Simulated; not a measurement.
LaPt2: Pt on a La site + La on a Pt site

All numbers are calculated (PBE, no spin polarisation, no spin-orbit coupling; PAW set soft_2, 420 eV, k-mesh 3×3×3), not measured.

The relaxed host crystal (no gap at this level of theory):

```cif
data_structure
_symmetry_space_group_name_H-M 'P 1'
_symmetry_Int_Tables_number 1
_cell_length_a 5.5593
_cell_length_b 5.5593
_cell_length_c 5.5593
_cell_angle_alpha 60.000
_cell_angle_beta 60.000
_cell_angle_gamma 60.000
_cell_volume 121.49
loop_
_atom_site_label
_atom_site_type_symbol
_atom_site_fract_x
_atom_site_fract_y
_atom_site_fract_z
_atom_site_occupancy
La1 La 0.75000 0.75000 0.75000 1
La2 La 0.50000 0.50000 0.50000 1
Pt1 Pt 0.12500 0.12500 0.12500 1
Pt2 Pt 0.62500 0.12500 0.12500 1
Pt3 Pt 0.12500 0.62500 0.12500 1
Pt4 Pt 0.12500 0.12500 0.62500 1
```

Supercell of 24 atoms, rows of the matrix [[-1,1,-1],[-1,1,1],[1,1,-1]] times the cell vectors; Pt on a La site at (0.750, 0.750, 0.750); La on a Pt site at (0.125, 0.125, 2.125) in fractions of the cell above. Atoms are relaxed at the host's cell, from a start shaken by 0.03 Å near the defect.

Question: How does the lattice relax around the defect?

Answer: Distances from the Pt atom (Å), by shell of the perfect crystal:

```
shell  perfect crystal    relaxed, charge 0
12 Pt             3.26  3.32 (3.19 to 3.46)
 4 La             3.40  2.93 (2.90 to 3.04)
```

```csv
charge,gap of the cell on the mesh (eV)
0,0.00
```

Formation energy of the neutral defect: 2.92 eV; no atoms are exchanged with the outside, so it hangs on no chemical potential.

Caveats: small supercell, so energies and levels can be off by tenths of an eV; one random start near the defect, so other minima are possible.

Wall time of the runs, where recorded: PBE single point (24 atoms), 7.4 s; PBE cell relaxation (6 atoms), 10 s; PBE relaxation (24 atoms), 5.2 min. They ran on 8 threads of Arm Neoverse V1. Launch command: `dft run input.yaml --threads 8 --pin off --max-ram 14336MiB --backend cpu --events-out ev --progress --plain --runs-dir out`. The times give a sense of scale, and aren't a controlled comparison. The machines were shared, and the program was a development build.
